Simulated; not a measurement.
LiPd from its elements: all-electron against pseudopotential results

```
CELL_PARAMETERS angstrom
2.79545 0.00000 0.00000
-1.39772 2.42093 0.00000
0.00000 0.00000 4.16971
ATOMIC_POSITIONS crystal
Li 0.00000 0.00000 0.00000
Pd 0.33333 0.66667 0.50000
```

The cell comes from a relaxation on PAW files under the same functional, begun from a database entry that needn't be the ground state.

Level of theory: DFT with PBE, scalar-relativistic, in the program; a Γ-centred 17×17×10 k mesh, Fermi–Dirac smearing of 0.05 eV, no spin polarisation. LAPW: all electrons, basis error target 0.5 meV/atom; PAW: frozen-core files, cutoff 420 eV; norm-conserving: pseudopotentials, cutoff 1116 eV.

The elements are taken as Li bcc, Pd fcc, each relaxed on PAW files under the same functional and computed by the same method as the compound; zero-point and thermal terms are left out.

The norm-conserving files are those that the library serves for this functional.

Q: What is the formation energy by LAPW, and how far do the other methods lie from it?

A: -0.442 eV/atom; PAW -0.5 meV/atom; norm-conserving -0.1 meV/atom. The compound is bound against these elements; other compounds of the system weren't compared.

Q: Give the LAPW value for one formula unit in kJ/mol.

A: -0.442 eV/atom × 2 atoms × 96.485 kJ/(mol·eV) = -85.3 kJ/mol, at zero temperature and without zero-point motion.

Timing: 3 timed runs behind this (inputs of 2 atoms) took 9.8 to 76 s of wall time each, on one thread of Arm Neoverse V1. Launch command: `dft run input.yaml --threads 1 --pin off --max-ram 2048MiB --backend cpu --events-out ev --progress --plain --runs-dir out`. The hosts were shared with other jobs. The program was a development build.
